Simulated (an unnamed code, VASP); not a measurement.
## Bi in VASP and in the unnamed code

File POSCAR:

```
Bi
1.0
    0.0000000000      3.3975022875      3.3975022875
    3.3975022875      0.0000000000      3.3975022875
    3.3975022875      3.3975022875      0.0000000000
Bi
2
Direct
    0.5000000000      0.5000000000      0.5000000000
    0.7500000000      0.7500000000      0.7500000000
```

INCAR.step1

```
PREC = Accurate
ENCUT = 600
ISMEAR = 0
SIGMA = 0.1
LREAL = False
LASPH = True
NELM = 80
GGA = PE
ALGO = Normal
EDIFF = 1E-4
LWAVE = True
LCHARG = False
```

INCAR.step2

```
PREC = Accurate
ENCUT = 600
EDIFF = 1E-7
ISMEAR = 0
SIGMA = 0.1
LREAL = False
LASPH = True
NELM = 80
ALGO = Normal
ISIF = 3
LWAVE = False
LCHARG = False
METAGGA = R2SCAN
LMIXTAU = True
IBRION = 2
NSW = 90
EDIFFG = -0.04
ISTART = 1
```

The input KPOINTS:

```
Automatic mesh
0
Gamma
  4 4 4
```

Input for the unnamed code:

```yaml
crystal:
  lattice:
    - [0.0, 3.3975022875, 3.3975022875]
    - [3.3975022875, 0.0, 3.3975022875]
    - [3.3975022875, 3.3975022875, 0.0]
  atoms:
    - { symbol: Bi, position: [0.5, 0.5, 0.5] }
    - { symbol: Bi, position: [0.75, 0.75, 0.75] }
basis:
  ecutwfc: 500
kpoints:
  mp_grid: { grid: [4, 4, 4] }
hamiltonian:
  xc: r2scan
scf:
  occupations: { method: gaussian, width: 0.1 }
  lower_state_search: "off"
output:
  forces: true
  stress: true
  eigenvalues: true
relax:
  adjacent_minimum: "off"
  f_tol: 0.04
  max_steps: 70
  cell: { stress_tol: 0.4 }
```

Alike in both runs: task relaxation of cell and atoms; functional r2SCAN; k mesh 4 × 4 × 4; occupations gaussian, width 0.1 eV; no spin polarisation.

```csv
,VASP,unnamed code
version,VASP 6.6.1,unnamed code
potentials or method,"VASP PAW PBE potentials, release 64 (Bi_d)","scalar-relativistic, plane waves, PAW"
plane-wave cutoff (eV),600,500
valence electrons in the cell,30,30
```

```tsv
	VASP	unnamed code	unnamed code less VASP
gap on the k mesh at the Fermi level, each at its own relaxed structure (eV)	none	none	-
relaxed volume (Å³/atom)	46.45	46.18	-0.272
relaxed cell length with the largest relative difference (Å)	5.084	5.074	-0.0099
energy change over the relaxation (meV/atom)	-158	-159	-0.9
```

A gap of «none» marks a metal or a gap that the smearing closes.

Caveats: the k mesh is coarse (spacing up to 0.40 Å⁻¹), so the values aren't converged; the volume moved by over 15 % (VASP); the PAW data sets were made with another functional, which shifts forces and pressure a little (VASP); spin-orbit coupling is left out, which moves the levels of the heavy elements.
